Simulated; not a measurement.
## Molecular dynamics of ThIr2 (MgCu2-type structure)

Method: PBE, scalar-relativistic; no spin polarisation; PAW, 420 eV, 3×3×3 k-mesh, Gaussian smearing of 0.05 eV. The datasets are the program's generated set soft_2.

The start was a prototype's sites filled with these elements; the Crystallography Open Database holds the compound in this structure.

A 2×1×1 supercell of the relaxed crystal (12 atoms) starts from its ideal positions with Maxwell–Boltzmann velocities for 900 K; NVT with a Nosé–Hoover thermostat, time step 3.0 fs.

```xyz
12
Lattice="0.000 7.708 7.708 3.854 0.000 3.854 3.854 3.854 0.000" Properties=species:S:1:pos:R:3 pbc="T T T"
Th    5.781    5.781    5.781
Th    3.854    3.854    3.854
Ir    0.963    0.963    0.963
Ir    0.963    2.890    2.890
Ir    2.890    0.963    2.890
Ir    2.890    2.890    0.963
Th    5.781    9.635    9.635
Th    3.854    7.708    7.708
Ir    0.963    4.817    4.817
Ir    0.963    6.744    6.744
Ir    2.890    4.817    6.744
Ir    2.890    6.744    4.817
```

Problem. How do temperature, potential energy and pressure develop over the first steps?

Solution. Kinetic energy flows into the lattice: the temperature goes from 900 K to a minimum of 304 K at 72 fs and stands at 350 K after 90 fs, with the potential energy 75 meV/atom over the start. Starting from the bottom of their wells, the modes swing together and trade kinetic for potential energy, and the thermostat adds or takes energy besides: kinetic plus potential energy has changed by 10 meV/atom at the last step. The run is far too short for thermal averages. The temperature counts 3N − 3 degrees of freedom, and the pressure holds the kinetic part.

```
t (fs)  T (K)  E_pot − E_pot(0) (meV/atom)  P (GPa)  rms shift (Å)  drift of the conserved energy (meV/atom)
   0.0    900                          0.0     0.56          0.000                                      0.00
   6.0    891                          1.0     0.60          0.019                                      0.00
  12.0    858                          4.9     0.74          0.037                                      0.00
  18.0    804                         11.4     0.95          0.055                                      0.01
  24.0    733                         19.9     1.22          0.072                                      0.02
  30.0    653                         29.7     1.53          0.089                                      0.04
  36.0    569                         40.0     1.85          0.104                                      0.05
  42.0    490                         49.8     2.16          0.118                                      0.06
  48.0    422                         58.5     2.45          0.130                                      0.07
  54.0    368                         65.6     2.69          0.141                                      0.07
  60.0    331                         70.8     2.87          0.151                                      0.07
  66.0    310                         74.2     3.01          0.160                                      0.07
  72.0    304                         76.1     3.10          0.167                                      0.06
  78.0    310                         76.6     3.15          0.173                                      0.06
  84.0    326                         76.3     3.18          0.178                                      0.05
  90.0    350                         75.4     3.19          0.182                                      0.05
```

Problem. At t = 48.0 fs the atoms stand as follows. Give the forces (eV/Å).
```xyz
12
Lattice="0.000 7.708 7.708 3.854 0.000 3.854 3.854 3.854 0.000" Properties=species:S:1:pos:R:3 pbc="T T T"
Th    5.618    5.830    5.869
Th    3.922    3.744    3.865
Ir    0.954    0.948    0.938
Ir    0.904    3.011    2.789
Ir    2.844    0.987    2.935
Ir    2.936    2.946    1.001
Th    5.950    9.708    9.756
Th    3.862    7.736    7.652
Ir    0.978    4.710    4.766
Ir    0.941    6.676    6.585
Ir    2.873    4.745    6.725
Ir    2.889    6.760    4.894
```

Solution. 
```
atom     Fx     Fy     Fz
 Th1   1.14  -0.58  -0.53
 Th2  -0.73   0.55  -0.35
 Ir3   0.53   0.01  -0.08
 Ir4   0.98  -1.92  -0.38
 Ir5   0.14   0.21  -0.15
 Ir6   0.04  -0.60   0.16
 Th7  -1.06  -0.20  -0.99
 Th8   0.07   0.31   1.10
 Ir9   0.44   0.85   0.56
Ir10  -0.79   1.04   1.49
Ir11  -0.94   0.74   0.05
Ir12   0.19  -0.40  -0.89
```

Run time: 3.5 min on 8 threads of Arm Neoverse V1 (shared host), peak memory 1.5 GiB.

These numbers lack spin–orbit coupling. The k-mesh is coarse, so small energy differences aren't converged.
